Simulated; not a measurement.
Theory: DFT PBE, scalar-relativistic, plane waves, PAW. Settings: cutoff 420 eV, Γ-centred meshes spaced at most about 0.3 Å⁻¹, and about 0.25 Å⁻¹ or finer for metals (2π included), Gaussian smearing. No spin polarisation.

All energies are static (0 K, no zero-point motion).

Task: Order these relaxed structures of Si₃Cl₂ by energy, lowest first, with the energy over the lowest of them.
A.

Space group R-3m:H (No. 166). a = 3.860 Å, b = 3.860 Å, c = 34.273 Å, α = 90.00°, β = 90.00°, γ = 120.00°
| atom | site | symmetry | x | y | z |
| --- | --- | --- | --- | --- | --- |
| Si | 3a | -3m | 0.0000 | 0.0000 | 0.0000 |
| Si | 6c | 3m | 0.0000 | 0.0000 | 0.1734 |
| Cl | 6c | 3m | 0.3333 | 0.6667 | 0.0418 |

B.

Space group C222_1 (No. 20). a = 9.218 Å, b = 16.488 Å, c = 5.650 Å, α = 90.00°, β = 90.00°, γ = 90.00°
```
atom  site  symmetry       x       y       z
  Si    8c         1  0.3306  0.0488  0.3581
  Si    4a       2.. 0.5603  0.0000  0.5000
  Cl    8c         1  0.2244  0.1596  0.3238
```

C.

Space group R32:H (No. 155). a = 6.621 Å, b = 6.621 Å, c = 7.856 Å, α = 90.00°, β = 90.00°, γ = 120.00°
```json
{"atom": "Si", "site": "9e", "symmetry": ".2", "x": "0.0000", "y": "0.7628", "z": "0.5000"}
{"atom": "Cl", "site": "6c", "symmetry": "3.", "x": "0.0000", "y": "0.0000", "z": "0.1781"}
```

Result: B (0 meV/atom), A (131 meV/atom), C (650 meV/atom). Counting Cl atoms around Si (those within 1.25 times the shortest such distance or 1.15 times the sum of covalent radii; a plus sign parts nearer from farther groups; the shortest distance is added where it exceeds 1.18 times the sum of covalent radii; a slash parts the counts of unlike sites): B has Si 1/2+2 from 3.8 Å; A has Si 6 from 2.6 Å/6 from 4.6 Å; C has Si 2+2 from 2.6 Å. B holds Si–Si chains (shortest 2.27 Å); A holds Si–Si nets (shortest 2.28 Å) (bonds between like non-metal atoms; other contacts aren't counted). All come from invented guesses. The lowest form computed isn't among them: it has space group P-42_1m (No. 113), 19.7 Å³/atom and lies 94 meV/atom below the best shown.

Weakly bound directions are ill-defined at this level, which has no dispersion term (C222_1, R-3m), and this can change margins and order among such cells. Cells relaxed within their symmetry can be saddle points. Some structure types and database cells were kept out of the candidates from the start, so a known form may be missing.
